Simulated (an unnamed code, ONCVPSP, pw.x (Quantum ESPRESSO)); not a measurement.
**phosphorus (P): does the ONCV potential hold in the solid?**

```
Element                 : phosphorus
Generator               : ONCVPSP 4.0.1.1 (patched build)
Type                    : optimised norm-conserving Vanderbilt (ONCV)
Functional              : PBE
Relativity              : scalar-relativistic
Frozen core             : [Ne]
Valence charge          : 5
Reference configuration : 3s2 3p3
Partial waves           : 3s: rc 1.60 bohr, ncon 4, nbas 8, qcut 3.1 1/bohr, 2 projectors, debl 1.5 Ha; 3p: rc 1.90 bohr, ncon 3, nbas 7, qcut 3.4 1/bohr, 2 projectors, debl 1.4 Ha; d scattering state at 0.15 Ha: rc 1.60 bohr, ncon 4, nbas 7, qcut 6.7 1/bohr, local
Local potential         : the d channel
Core correction         : polynomial model core, fcfact 0.45
```

Atomic tests: cutoffs needed: 52 Ha and 68 Ha (the cutoffs (Ha) at which the residual kinetic energy of the hardest occupied pseudo-wave falls to 1 and 0.1 mHa per electron); ghost test: no bound ghost flagged; GHOST(+) flagged for s at 132.6 eV; largest excitation error: +32 meV (all-electron minus pseudo) for 3s2 3p0, out of 4 test configurations.

Crystal test: diamond P in pw.x 7.5, no spin, 8³ k-points, Fermi–Dirac smearing 0.01 Ry, cutoffs 160/640 Ry. The reference is all-electron LAPW (unnamed code) with the same functional, mesh and smearing; V0 and B0 come from Birch–Murnaghan fits to the pressures at five volumes. Errors are pseudo minus all-electron; Δ is the rms difference of the E(V) curves that follow from these fits, minima aligned, over ±6 % about the mean V0. Mesh and smearing are coarse, so the numbers serve the comparison and aren't converged zero-temperature values; the lattice is a test structure that the element need not adopt.

All-electron: a0 = 5.504 Å (V0 = 20.84 Å³/atom), B0 = 41.6 GPa.

Task: How far does the potential miss the all-electron equation of state?

Result: mean pressure error (GPa): +0.07; a0 (Å): 5.507; a0 error (%): +0.06; B0 error (%): +0.2; Δ (meV/atom): 0.3.

```tsv
V (Å³/atom)	P all-electron (GPa)	P pseudo (GPa)
19.902	1.99	2.08
20.425	0.85	0.93
20.949	-0.21	-0.14
21.473	-1.21	-1.14
21.996	-2.14	-2.08
```

Task: At the middle volume, how do free energy and pressure move when the wave cutoff is lowered (ecutrho kept at four times it)?

Result:

```
cutoff (Ry)  shift of F (meV/atom)  shift of P (GPa)
         72                  +77.5             -0.68
         96                  +65.4             -0.56
        128                  +11.0             -0.73
```

The run at the middle volume (29 k-points, 7 iterations) took about 74 s on one core of a shared host (Intel(R) Xeon(R) Platinum 8259CL CPU @ 2.50GHz, 96 threads, 755 GiB, load 64).
